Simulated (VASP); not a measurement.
W2C:

```
W C
1.0
     0.00000    3.60579    3.60579
     3.60579    0.00000    3.60579
     3.60579    3.60579    0.00000
W C
4 2
Direct
  0.12500 0.12500 0.12500
  0.62500 0.12500 0.12500
  0.12500 0.12500 0.62500
  0.12500 0.62500 0.12500
  0.50000 0.50000 0.50000
  0.75000 0.75000 0.75000
```

The cell was built by a generator and needn't be a form met in nature.

```yaml
Program: VASP 6.6.1
Task: relaxation of cell and atoms
Functional: PBE
Potentials_or_basis: VASP PAW PBE potentials, release 64 (W_sv, C)
Cutoff: 600 eV
k_mesh: 7 × 7 × 7
Occupations: gaussian, width 0.05 eV
Spin: no spin polarisation
```

At the start: pressure 6.8 GPa; volume 15.63 Å³/atom.

**Question.** Where does the relaxation end?

**Answer.** Over 4 steps the energy falls by 12.2 meV/atom and the volume is 16.22 Å³/atom (+3.8 %); space group Fd-3m (No. 227, to 0.05 Å).

The path:
| step | energy change (eV) | largest force (eV/Å) | pressure (GPa) | volume (Å³) |
| --- | --- | --- | --- | --- |
| 1 | 0.0000 | 0.0000 | 6.77 | 93.76 |
| 2 | 0.0830 | 0.0000 | -8.52 | 103.02 |
| 3 | -0.0731 | 0.0000 | -0.11 | 97.42 |
| 4 | -0.0731 | 0.0000 | 0.01 | 97.35 |

Final structure:
```
W C
1.0
     0.00000    3.65116    3.65116
     3.65116    0.00000    3.65116
     3.65116    3.65116    0.00000
W C
4 2
Direct
  0.12500 0.12500 0.12500
  0.62500 0.12500 0.12500
  0.12500 0.12500 0.62500
  0.12500 0.62500 0.12500
  0.50000 0.50000 0.50000
  0.75000 0.75000 0.75000
```

The PBE cell relaxation behind this (6 atoms in its input) took 4.2 min of wall time on one MPI rank of Intel Xeon Platinum 8559C (Emerald Rapids). Command: `mpirun -np 1 vasp_std > vasp.out`. The host was shared with other jobs, which can slow a run.
